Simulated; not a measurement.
¹¹⁵In nuclear quadrupole resonance in In2O3 at a changed volume

Cell: a structure deposited in the COD, relaxed with PBE at fixed cell and then changed (volume scaled by 1.04, ions relaxed).

```
In O
1.0
     2.77960    1.60480    4.90031
    -2.77960    1.60480    4.90031
     0.00000   -3.20961    4.90031
In O
4 6
Direct
  0.35731 0.35731 0.35731
  0.14269 0.14269 0.14269
  0.64269 0.64269 0.64269
  0.85731 0.85731 0.85731
  0.54629 0.95371 0.25000
  0.25000 0.54629 0.95371
  0.95371 0.25000 0.54629
  0.45371 0.04629 0.75000
  0.75000 0.45371 0.04629
  0.04629 0.75000 0.45371
```

Atom numbers follow the list; atoms alike are taken as one site, whose name carries the number of the first.

Computed with an electronic-structure code: DFT, PBE, plane waves and PAW, scalar-relativistic, 420 eV cutoff, Γ-centred 7×7×7 k-points, Fermi–Dirac smearing 0.02 eV.

¹¹⁵In: I = 9/2, Q = 772.0 mb (year-2017 value). Static lattice, zero field.

Problem. At which frequencies do the ¹¹⁵In NQR lines lie?

Solution. For I = 9/2 and η = 0 the lines are |C_Q|/24 times 1, 2, 3 and 4; η shifts the lowest up most.

| site | atoms | V_zz (10²¹ V/m²) | C_Q (MHz) | η | line frequencies (MHz) |
| --- | --- | --- | --- | --- | --- |
| In | 1, 2, 3, 4 | 4.30 | 80.2 | 0.00 | 3.34, 6.68, 10.0, 13.4 |

Problem. And for ¹¹³In (I = 9/2, Q = 761.0 mb) on In?

Solution. C_Q scales with Q to 79.1 MHz, with lines at 3.29, 6.59, 9.88, 13.2 MHz.

An axis of threefold or higher order runs through In, so V_zz lies along it and η is zero.

Without spin–orbit coupling (the program notes it for In) the gradients can shift by some per cent, and by up to a factor of two, as the program warns.

Run time: the run behind this (10 atoms in its input) took 11 s on 4 threads of Arm Neoverse V2, with a peak memory of 0.66 GiB. The command was `dft run input.yaml --threads 4 --pin off --max-ram 8192MiB --backend cpu --events-out ev --progress --plain --runs-dir out`. The host was shared, so the time is rough. The program was a development build.
